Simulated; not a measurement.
## Computed properties of AlBO3 (β-Ga2O3 sites, C2/m)

All numbers come from a plane-wave code. Spin-unpolarised throughout. Whether this structure exists isn't addressed.

A 10-atom cell of AlBO3 built on β-Ga2O3 (relaxed group C2/m), relaxed with r2SCAN. Space group C2/m (No. 12), monoclinic; a = 11.392 Å, b = 2.658 Å, c = 5.052 Å, β = 101.1° in the conventional setting, 7.51 Å³ an atom. Al is surrounded by 6 O at 1.80–2.04 Å; B is surrounded by 4 O at 1.43–1.55 Å; O is surrounded by 2 B at 1.55 Å and 1 Al at 1.89 Å; O is surrounded by 1 B at 1.51 Å and 3 Al at 1.90–2.04 Å; O is surrounded by 1 B at 1.43 Å and 2 Al at 1.80 Å.

```cif
data_structure
_symmetry_space_group_name_H-M 'C2/m'
_symmetry_Int_Tables_number 12
_cell_length_a 11.3917
_cell_length_b 2.6583
_cell_length_c 5.0523
_cell_angle_alpha 90.000
_cell_angle_beta 101.082
_cell_angle_gamma 90.000
_cell_volume 150.14
loop_
_atom_site_label
_atom_site_type_symbol
_atom_site_symmetry_multiplicity
_atom_site_Wyckoff_symbol
_atom_site_fract_x
_atom_site_fract_y
_atom_site_fract_z
_atom_site_occupancy
Al1 Al 4 i 0.35101 0.00000 0.69170 1
B1 B 4 i 0.40902 0.50000 0.20529 1
O1 O 4 i 0.01970 0.50000 0.75036 1
O2 O 4 i 0.33123 0.50000 0.41675 1
O3 O 4 i 0.15306 0.00000 0.06925 1
```

On this one geometry the levels give:

| level | k mesh | gap (eV) | kind | edges | least direct gap (eV) | rough cost |
| --- | --- | --- | --- | --- | --- | --- |
| PBE | 10×10×6 | 6.27 | indirect | Γ–C (0.40) → Y₂ | 6.41 | 30 core-seconds |
| r2SCAN | 10×10×6 | 7.15 | indirect | Γ–C (0.38) → Y₂ | 7.24 | 80 core-seconds |
| HSE06 | 6×6×4 | 8.32 | indirect | Γ–C (0.39) → Y₂ | 8.47 | 9 core-minutes |
| PBE0 | 6×6×4 | 9.10 | indirect | Γ–V₂ (0.33) → Y₂ | 9.24 | 9 core-minutes |

PBE: smearing of 0.02 eV; the others have fixed occupations.
Wave cutoffs: 420 eV, 500 eV (r2SCAN).
Points off the special ones are mesh points or PBE's searched band edges, reused at the other levels.
Costs come from shared machines and give only the order; PBE's includes the band path. The runs had 4 threads of Arm Neoverse V1 (shared host).

With HSE06 the valence top lies at Γ–C (0.39 of the way from Γ) and the conduction bottom at Y₂, 8.32 eV higher; the smallest vertical gap, at Γ, is 8.47 eV.

r2SCAN covers 43 % of the step from PBE to HSE06, while HSE06 needs about 7 times r2SCAN's rough cost (on a coarser mesh). All these functionals give a gap of the same kind, indirect.

r2SCAN (ground state on 8×8×4): The electronic dielectric tensor ε∞ is 3.01, 3.15 and 3.07 along x, y and z. Born charges, averaged over directions: Al +3.03, B +2.57, O -1.95 to -1.83 e.
